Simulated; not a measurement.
Theory: DFT PBE, scalar-relativistic, plane waves, PAW. Settings of the last relaxation (16-atom cell): 420 eV, 6×6×6 k points, Gaussian smearing of 0.02 eV, no spin polarisation.

Energies over the elements count from the elements' standard structures at the same level (O₂ as a molecule), with no fitted energy shifts.

Question: Suggest a trial structure for a hexagonal semiconductor made of O, Se and Zn, with a gap near 0.6 eV, a formation energy near −1.16 eV/atom and about 15 Å³ per atom, in a cell of 16 atoms.

Answer: Zn4SeO3, space group P6_3mc (No. 186). Zn on a site of symmetry 3m is surrounded by 3 O at 2.10 Å and 1 Se at 2.46 Å; around Zn on a site of symmetry m lie 3 O at 2.00–2.02 Å and 1 Se at 2.39 Å; around Se lie 4 Zn at 2.39–2.46 Å; around O lie 4 Zn at 2.00–2.10 Å.

Space group P6_3mc (No. 186). a = 6.936 Å, b = 6.936 Å, c = 5.606 Å, α = 90.00°, β = 90.00°, γ = 120.00°
| atom | site | symmetry | x | y | z |
| --- | --- | --- | --- | --- | --- |
| Zn | 2b | 3m. | 0.3333 | 0.6667 | 0.4489 |
| Zn | 6c | .m. | 0.2946 | 0.1473 | 0.3590 |
| Se | 2b | 3m. | 0.6667 | 0.3333 | 0.5106 |
| O | 6c | .m. | 0.1602 | 0.3203 | 0.5029 |

The volume per atom is 14.60 Å³. The density is 5.52 g/cm³. The formation energy is −1.156 eV/atom and the gap on the 6×6×6 mesh of the 16-atom cell is 0.59 eV.

The cell was found from a proposed guess, not taken from experiment. Other answers may fit too; this one was computed.

Kohn–Sham gaps at this level usually fall short of measured ones. The reference form of Se is held partly by dispersion forces, which this level lacks. A later test with randomly moved atoms came back to the same energy, though modes that don't fit the test's cell weren't probed.

Timing: 3 of the runs behind this (PBE cell relaxation; inputs of 16 atoms) needed 61 s to 10 min of wall time each, on one thread of Intel Xeon at 2.5 GHz (Skylake/Cascade Lake). Launch command: `dft run input.yaml --threads 1 --pin off --max-ram 2560MiB --backend cpu --events-out ev --progress --plain --runs-dir out`. The hosts were shared, so the times are rough. The program was a development build.
